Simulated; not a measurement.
Input and command of a calculation (plane waves; scalar-relativistic PAW potentials unless the input names others):

```yaml
crystal:
  lattice:
    - [5.327270643, 0.0, 0.0]
    - [0.0, 5.327270643, 0.0]
    - [0.0, 0.0, 5.327270643]
  atoms:
    - { symbol: Sc, position: [0.1522851449, 0.1522851449, 0.1522851449] }
    - { symbol: Sc, position: [0.3477148551, 0.8477148551, 0.6522851449] }
    - { symbol: Sc, position: [0.6522851449, 0.3477148551, 0.8477148551] }
    - { symbol: Sc, position: [0.8477148551, 0.6522851449, 0.3477148551] }
    - { symbol: Si, position: [0.8411478077, 0.8411478077, 0.8411478077] }
    - { symbol: Si, position: [0.6588521923, 0.1588521923, 0.3411478077] }
    - { symbol: Si, position: [0.3411478077, 0.6588521923, 0.1588521923] }
    - { symbol: Si, position: [0.1588521923, 0.3411478077, 0.6588521923] }
basis:
  ecutwfc: 420
kpoints:
  mp_grid: { grid: [8, 8, 8] }
hamiltonian:
  xc: pbe
scf:
  occupations: { method: methfessel_paxton, width: 1.0 }
  max_iter: 80
output:
  forces: true
  eigenvalues: true
  stress: true
```

```bash
dft run input.yaml --threads 1 --pin off --max-ram 2560MiB --backend cpu --events-out ev --progress --plain --runs-dir out
```

Abridged log:
```
Basis set: ecut = 420 eV, 2945 PW (Γ), exchange–correlation on 72×72×72 points (8 copies of the dense FFT grid, shifted against one another)
Bands: 46, of which v1, the nominal top of the filled ones, is band 30 counted from 1 (29 counted from 0)
Symmetry: 12 space group operations
k-points: 45 of 512 (time reversal used)
SCF iter   1: F=—  HF=-11089.708315 eV  |F-HF|=—  |Δ(HF+E_count)|=         —  Δρ=2.83e-3  dr2=9.93e-3  ethr=1.77e-3  ⟨swp⟩=5.2  Hψ=8358  notcnv=0
SCF iter   2: F=—  HF=-11089.707782 eV  |F-HF|=—  |Δ(HF+E_count)|=   5.32e-4  S|Δr|=    0.00e0  Δρ=1.62e-3  dr2=3.57e-3  ethr=1.65e-5  ⟨swp⟩=1.8  Hψ=2503  notcnv=0
SCF iter   3: F=—  HF=-11089.708080 eV  |F-HF|=—  |Δ(HF+E_count)|=   2.98e-4  S|Δr|=    0.00e0  Δρ=2.04e-4  dr2=5.72e-5  ethr=5.96e-6  ⟨swp⟩=2.2  Hψ=2709  notcnv=0
SCF iter   4: F=—  HF=-11089.708089 eV  |F-HF|=—  |Δ(HF+E_count)|=   8.53e-6  S|Δr|=    0.00e0  Δρ=5.92e-5  dr2=5.67e-6  ethr=9.53e-8  ⟨swp⟩=2.3  Hψ=3082  notcnv=0
SCF iter   5: F=—  HF=-11089.708089 eV  |F-HF|=—  |Δ(HF+E_count)|=   4.87e-7  S|Δr|=    0.00e0  Δρ=1.10e-5  dr2=1.44e-7  ethr=9.45e-9  ⟨swp⟩=2.8  Hψ=2915  notcnv=0
SCF iter   6: F=-11089.708089 eV  HF=-11089.708089 eV  |F-HF|=3.47e-10  |Δ(HF+E_count)|=   1.84e-8  S|Δr|=    0.00e0  Δρ=2.22e-6  dr2=6.24e-9  ethr=1.67e-10  ⟨swp⟩=6.5  Hψ=6965  notcnv=0
SCF 1 converged in 6 iterations: F = -11089.708089 eV  dr2 = 6.24e-9
SCF converged after 6 iterations
Stability not checked: this state was not tested for a lower state beside it, because cold or Methfessel-Paxton smearing, or corrected tetrahedra, fill the levels in a way that the test cannot read (fill_not_monotonic; see scf.lower_state_search)
Free energy (F): -11089.708089 eV
Harris-Foulkes:  -11089.708089 eV  (|F-HF|=3.47e-10)
Internal energy: -11089.283792 eV  (E = F + TS)
E sigma→0 (E₀):  -11089.602015 eV
Entropy (-TS):   -0.424297 eV (-53.037 meV/atom)
Fermi energy:    9.733394 eV
--- Forces (eV/Å), atoms counted from 1 ---
  atom   1  Sc    -0.01121635    -0.01121635    -0.01121635
  atom   2  Sc     0.01121635     0.01121635    -0.01121635
  atom   3  Sc    -0.01121635     0.01121635     0.01121635
  atom   4  Sc     0.01121635    -0.01121635     0.01121635
  atom   5  Si     0.02900977     0.02900977     0.02900977
  atom   6  Si    -0.02900977    -0.02900977     0.02900977
  atom   7  Si     0.02900977    -0.02900977    -0.02900977
  atom   8  Si    -0.02900977     0.02900977    -0.02900977
--- Stress (GPa, compression-positive) ---
        0.016459       0.000000       0.000000
        0.000000       0.016459       0.000000
        0.000000       0.000000       0.016459
  P = ⅓ Tr σ = 0.0165 GPa (0.165 kbar)
```

Task: What is wrong with this input?

Result: The fault is a smearing of electronvolts (scf.occupations: {"method": "gaussian", "width": 0.1} → {"method": "methfessel_paxton", "width": 1.0}, the first being the value of the sound run). Setting it back cures it. The run converged all the same, with an energy at zero smearing 7.55 meV/atom below the reference's, pressure 0.02 GPa, largest force 0.050 eV/Å, no gap on the mesh, so convergence alone doesn't show that an input is right. A reference run on usual settings, whose relaxation ended at this geometry, converged, and the end of its own relaxation has pressure 0.02 GPa, largest force 0.007 eV/Å, no gap on the mesh.

It took 37 s on 1 thread of AMD EPYC 7R43 64-Core Processor (Zen 3), with other jobs on the host, peak memory 0.54 GiB.